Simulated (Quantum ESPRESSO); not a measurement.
# TePt (P4_2/mmc) in Quantum ESPRESSO: further runs, part 3 of 3

Quantum ESPRESSO 7.5.

## (6) Single point, PBE+U, collinear spin, antiferromagnetic start

File pw.in:

```
&CONTROL
  calculation = 'scf'
  prefix = 'pwscf'
  outdir = './tmp'
  pseudo_dir = './pseudo'
  tprnfor = .true.
  disk_io = 'low'
/
&SYSTEM
  ibrav = 0
  celldm(1) = 8
  nat = 4
  ntyp = 3
  ecutwfc = 45
  ecutrho = 360
  nbnd = 34
  occupations = 'smearing'
  smearing = 'gaussian'
  degauss = 0.00367493
  nspin = 2
  starting_magnetization(1) = 0.125
  starting_magnetization(2) = -0.125
  starting_magnetization(3) = 0
  tot_magnetization = 0
  nosym = .true.
/
&ELECTRONS
  conv_thr = 1d-06
  electron_maxstep = 100
  mixing_beta = 0.7
  mixing_ndim = 20
  startingpot = 'file'
  mixing_fixed_ns = 5
/
ATOMIC_SPECIES
Pt1  195.0840 pt_pbe_v1.4.uspp.F.UPF
Pt2  195.0840 pt_pbe_v1.4.uspp.F.UPF
Te   127.6000 te_pbe_v1.uspp.F.UPF
CELL_PARAMETERS alat
  1.1271253045501   0.0000000000000   0.0000000000000
  0.0000000000000   1.1271253045501   0.0000000000000
  0.0000000000000   0.0000000000000   1.4032736452933
ATOMIC_POSITIONS crystal
Pt1    0.0000000000    0.5000000000    0.0000000000
Pt2    0.5000000000    0.0000000000    0.5000000000
Te     0.0000000000    0.0000000000    0.2500000000
Te     0.0000000000    0.0000000000    0.7500000000
K_POINTS automatic
3 3 2 0 0 0
HUBBARD {ortho-atomic}
U Pt1-5d 7.0
U Pt2-5d 7.0
```

File pp_density.in:

```
&INPUTPP
  prefix = 'pwscf'
  outdir = './tmp'
  filplot = 'density.dat'
  plot_num = 0
/
&PLOT
  nfile = 1
  filepp(1) = 'density.dat'
  iflag = 3
  output_format = 6
  fileout = 'density.cube'
/
```

File pp_potential.in:

```
&INPUTPP
  prefix = 'pwscf'
  outdir = './tmp'
  filplot = 'potential.dat'
  plot_num = 11
/
&PLOT
  nfile = 1
  filepp(1) = 'potential.dat'
  iflag = 3
  output_format = 6
  fileout = 'potential.cube'
/
```

File pp_spin.in:

```
&INPUTPP
  prefix = 'pwscf'
  outdir = './tmp'
  filplot = 'spin.dat'
  plot_num = 6
/
&PLOT
  nfile = 1
  filepp(1) = 'spin.dat'
  iflag = 3
  output_format = 6
  fileout = 'spin.cube'
/
```

File start.in:

```
&CONTROL
  calculation = 'scf'
  prefix = 'pwscf'
  outdir = './tmp'
  pseudo_dir = './pseudo'
  disk_io = 'nowf'
/
&SYSTEM
  ibrav = 0
  celldm(1) = 8
  nat = 4
  ntyp = 3
  ecutwfc = 45
  ecutrho = 360
  nbnd = 34
  occupations = 'smearing'
  smearing = 'gaussian'
  degauss = 0.00367493
  nspin = 2
  starting_magnetization(1) = 0.125
  starting_magnetization(2) = -0.125
  starting_magnetization(3) = 0
  tot_magnetization = 0
  nosym = .true.
/
&ELECTRONS
  conv_thr = 1d-06
  electron_maxstep = 1
  mixing_beta = 0.7
  mixing_ndim = 20
  scf_must_converge = .false.
/
ATOMIC_SPECIES
Pt1  195.0840 pt_pbe_v1.4.uspp.F.UPF
Pt2  195.0840 pt_pbe_v1.4.uspp.F.UPF
Te   127.6000 te_pbe_v1.uspp.F.UPF
CELL_PARAMETERS alat
  1.1271253045501   0.0000000000000   0.0000000000000
  0.0000000000000   1.1271253045501   0.0000000000000
  0.0000000000000   0.0000000000000   1.4032736452933
ATOMIC_POSITIONS crystal
Pt1    0.0000000000    0.5000000000    0.0000000000
Pt2    0.5000000000    0.0000000000    0.5000000000
Te     0.0000000000    0.0000000000    0.2500000000
Te     0.0000000000    0.0000000000    0.7500000000
K_POINTS automatic
3 3 2 0 0 0
HUBBARD {ortho-atomic}
U Pt1-5d 7.0
U Pt2-5d 7.0
```

File occup.txt:

```
 1.0000  0.0000  0.0000  0.0000  0.0000
 0.0000  1.0000  0.0000  0.0000  0.0000
 0.0000  0.0000  1.0000  0.0000  0.0000
 0.0000  0.0000  0.0000  1.0000  0.0000
 0.0000  0.0000  0.0000  0.0000  1.0000
 0.9457 -0.0387 -0.0991  0.0321 -0.1976
-0.0387  0.0293  0.1197  0.1056 -0.0380
-0.0991  0.1197  0.7808  0.0417 -0.3811
 0.0321  0.1056  0.0417  0.9738  0.1075
-0.1976 -0.0380 -0.3811  0.1075  0.2704
 0.5410  0.3076 -0.0406  0.1143  0.3728
 0.3076  0.5845 -0.1357 -0.3602 -0.0079
-0.0406 -0.1357  0.8696 -0.2106  0.2213
 0.1143 -0.3602 -0.2106  0.5874  0.2350
 0.3728 -0.0079  0.2213  0.2350  0.4176
 1.0000  0.0000  0.0000  0.0000  0.0000
 0.0000  1.0000  0.0000  0.0000  0.0000
 0.0000  0.0000  1.0000  0.0000  0.0000
 0.0000  0.0000  0.0000  1.0000  0.0000
 0.0000  0.0000  0.0000  0.0000  1.0000
 0.0000  0.0000  0.0000  0.0000  0.0000
 0.0000  0.0000  0.0000  0.0000  0.0000
 0.0000  0.0000  0.0000  0.0000  0.0000
 0.0000  0.0000  0.0000  0.0000  0.0000
 0.0000  0.0000  0.0000  0.0000  0.0000
 0.0000  0.0000  0.0000  0.0000  0.0000
 0.0000  0.0000  0.0000  0.0000  0.0000
 0.0000  0.0000  0.0000  0.0000  0.0000
 0.0000  0.0000  0.0000  0.0000  0.0000
 0.0000  0.0000  0.0000  0.0000  0.0000
 0.0000  0.0000  0.0000  0.0000  0.0000
 0.0000  0.0000  0.0000  0.0000  0.0000
 0.0000  0.0000  0.0000  0.0000  0.0000
 0.0000  0.0000  0.0000  0.0000  0.0000
 0.0000  0.0000  0.0000  0.0000  0.0000
 0.0000  0.0000  0.0000  0.0000  0.0000
 0.0000  0.0000  0.0000  0.0000  0.0000
 0.0000  0.0000  0.0000  0.0000  0.0000
 0.0000  0.0000  0.0000  0.0000  0.0000
 0.0000  0.0000  0.0000  0.0000  0.0000
```

Potentials or basis: GBRV 1.5 PBE.

The run is started by

```console
OMP_NUM_THREADS=1 mpirun -n 2 pw.x -in start.in > start.out
cp occup.txt tmp/pwscf.save/occup.txt
OMP_NUM_THREADS=1 mpirun -n 2 pw.x -in pw.in > pw.out
OMP_NUM_THREADS=1 mpirun -n 1 pp.x -in pp_density.in > pp_density.out
OMP_NUM_THREADS=1 mpirun -n 1 pp.x -in pp_potential.in > pp_potential.out
OMP_NUM_THREADS=1 mpirun -n 1 pp.x -in pp_spin.in > pp_spin.out
```

Run time: 5.4 min. Hardware: 2 MPI ranks of Arm Neoverse V2, shared host; peak memory 0.6 GiB.

It converged, with:

```
Free energy                                           : -6448.8256 eV
Net moment                                            : 0.00 μB per cell
Absolute moment                                       : 0.58 μB per cell
Site moments                                          : Pt +0.19, -0.19; Te +0.00 μB
Valence electrons inside the program's atomic spheres : Pt 14.18; Te 3.34
```

Eigenvalues of the final occupation matrices:
```csv
site,spin,trace,eigenvalues
Pt1 1 5d,1,4.78,0.85 0.97 0.98 0.99 0.99
Pt1 1 5d,2,4.59,0.66 0.97 0.98 0.99 0.99
Pt2 2 5d,1,4.59,0.66 0.97 0.98 0.99 0.99
Pt2 2 5d,2,4.78,0.85 0.97 0.98 0.99 0.99
```

Caveat: the k mesh is coarse (spacing up to 0.53 Å⁻¹), so the values aren't converged; the total moment is fixed, so each spin has its own Fermi level; the U is typed as a test and isn't derived for this compound. The state reached can hang on the start; a lower one may exist.

## (7) Single point, PBE+U, collinear spin, antiferromagnetic start

pw.in, as its differences from that of step 6:

```diff
@@ -6,3 +6,3 @@
   tprnfor = .true.
-  disk_io = 'low'
+  disk_io = 'nowf'
 /
@@ -10,3 +10,2 @@
   ibrav = 0
-  celldm(1) = 8
   nat = 4
@@ -38,6 +37,6 @@
 Te   127.6000 te_pbe_v1.uspp.F.UPF
-CELL_PARAMETERS alat
-  1.1271253045501   0.0000000000000   0.0000000000000
-  0.0000000000000   1.1271253045501   0.0000000000000
-  0.0000000000000   0.0000000000000   1.4032736452933
+CELL_PARAMETERS angstrom
+   4.7715922000    0.0000000000    0.0000000000
+   0.0000000000    4.7715922000    0.0000000000
+   0.0000000000    0.0000000000    5.9406434700
 ATOMIC_POSITIONS crystal
```

start.in, as its differences from that of step 6:

```diff
@@ -9,3 +9,2 @@
   ibrav = 0
-  celldm(1) = 8
   nat = 4
@@ -36,6 +35,6 @@
 Te   127.6000 te_pbe_v1.uspp.F.UPF
-CELL_PARAMETERS alat
-  1.1271253045501   0.0000000000000   0.0000000000000
-  0.0000000000000   1.1271253045501   0.0000000000000
-  0.0000000000000   0.0000000000000   1.4032736452933
+CELL_PARAMETERS angstrom
+   4.7715922000    0.0000000000    0.0000000000
+   0.0000000000    4.7715922000    0.0000000000
+   0.0000000000    0.0000000000    5.9406434700
 ATOMIC_POSITIONS crystal
```

File occup.txt:

```
 1.0000  0.0000  0.0000  0.0000  0.0000
 0.0000  1.0000  0.0000  0.0000  0.0000
 0.0000  0.0000  1.0000  0.0000  0.0000
 0.0000  0.0000  0.0000  1.0000  0.0000
 0.0000  0.0000  0.0000  0.0000  1.0000
 0.7883  0.2801 -0.2381  0.0442 -0.1725
 0.2801  0.1735 -0.0665  0.2296  0.0887
-0.2381 -0.0665  0.4127  0.2908 -0.3109
 0.0442  0.2296  0.2908  0.8088  0.1242
-0.1725  0.0887 -0.3109  0.1242  0.8166
 0.7320 -0.3046  0.1534 -0.2767 -0.0574
-0.3046  0.6537  0.1744 -0.3145 -0.0652
 0.1534  0.1744  0.9121  0.1584  0.0329
-0.2767 -0.3145  0.1584  0.7144 -0.0593
-0.0574 -0.0652  0.0329 -0.0593  0.9877
 0.8683  0.2062 -0.1072  0.2270  0.0939
 0.2062  0.6771  0.1679 -0.3554 -0.1470
-0.1072  0.1679  0.9127  0.1848  0.0764
 0.2270 -0.3554  0.1848  0.6088 -0.1618
 0.0939 -0.1470  0.0764 -0.1618  0.9331
 0.0000  0.0000  0.0000  0.0000  0.0000
 0.0000  0.0000  0.0000  0.0000  0.0000
 0.0000  0.0000  0.0000  0.0000  0.0000
 0.0000  0.0000  0.0000  0.0000  0.0000
 0.0000  0.0000  0.0000  0.0000  0.0000
 0.0000  0.0000  0.0000  0.0000  0.0000
 0.0000  0.0000  0.0000  0.0000  0.0000
 0.0000  0.0000  0.0000  0.0000  0.0000
 0.0000  0.0000  0.0000  0.0000  0.0000
 0.0000  0.0000  0.0000  0.0000  0.0000
 0.0000  0.0000  0.0000  0.0000  0.0000
 0.0000  0.0000  0.0000  0.0000  0.0000
 0.0000  0.0000  0.0000  0.0000  0.0000
 0.0000  0.0000  0.0000  0.0000  0.0000
 0.0000  0.0000  0.0000  0.0000  0.0000
 0.0000  0.0000  0.0000  0.0000  0.0000
 0.0000  0.0000  0.0000  0.0000  0.0000
 0.0000  0.0000  0.0000  0.0000  0.0000
 0.0000  0.0000  0.0000  0.0000  0.0000
 0.0000  0.0000  0.0000  0.0000  0.0000
```

The run is started by

```console
OMP_NUM_THREADS=1 mpirun -n 2 pw.x -in start.in > start.out
cp occup.txt tmp/pwscf.save/occup.txt
OMP_NUM_THREADS=1 mpirun -n 2 pw.x -in pw.in > pw.out
```

It took 5.8 min on 2 MPI ranks of Arm Neoverse V2, shared host; peak memory 0.58 GiB.

It converged, with:

* Free energy: -6447.9523 eV
* Largest force: 0.537 eV/Å
* Net moment: 0.00 μB per cell
* Absolute moment: 1.91 μB per cell
* Site moments: Pt +0.81, -0.43; Te -0.13 μB
* Valence electrons inside the program's atomic spheres: Pt 14.00, 14.16; Te 3.39

Forces in eV/Å, atoms in the order of the input:
```
Pt   0.000  0.000  0.000
Pt   0.000  0.000  0.000
Te  -0.003 -0.004  0.537
Te   0.003  0.004 -0.537
```

Eigenvalues of the final occupation matrices:
```
    site  spin  trace               eigenvalues
Pt1 1 5d     1   4.87  0.92 0.97 0.99 0.99 1.00
Pt1 1 5d     2   3.93  0.03 0.95 0.97 0.99 0.99
Pt2 2 5d     1   4.46  0.53 0.96 0.98 0.99 0.99
Pt2 2 5d     2   4.86  0.93 0.97 0.98 0.99 0.99
```

Caveat: the k mesh is coarse (spacing up to 0.53 Å⁻¹), so the values aren't converged; the total moment is fixed, so each spin has its own Fermi level; the U is typed as a test and isn't derived for this compound.

## (8) Summary

```tsv
start of the occupations	moment (μB)	largest force (eV/Å)
random1	0.00	-
random2	0.00	0.01
random3	0.00	-
random4	0.00	-
random5	0.00	-
random8	0.00	0.54
```

Alike in all rows: task single point; level PBE+U; potentials or basis GBRV 1.5 PBE; spin collinear, antiferromagnetic start; Pt d U = 7 eV; fixed moment (μB) 0.0; cell as given; k mesh 3 × 3 × 2; cutoff (eV) 612; smearing gaussian 0.05 eV; the mesh is coarse, so values aren't converged.

Caveats: all runs use coarse meshes; the total moment is fixed, so each spin has its own Fermi level; the U is typed as a test and isn't derived for this compound.

Total energies depend on the potentials used, so only differences within one code and one set of settings carry meaning.
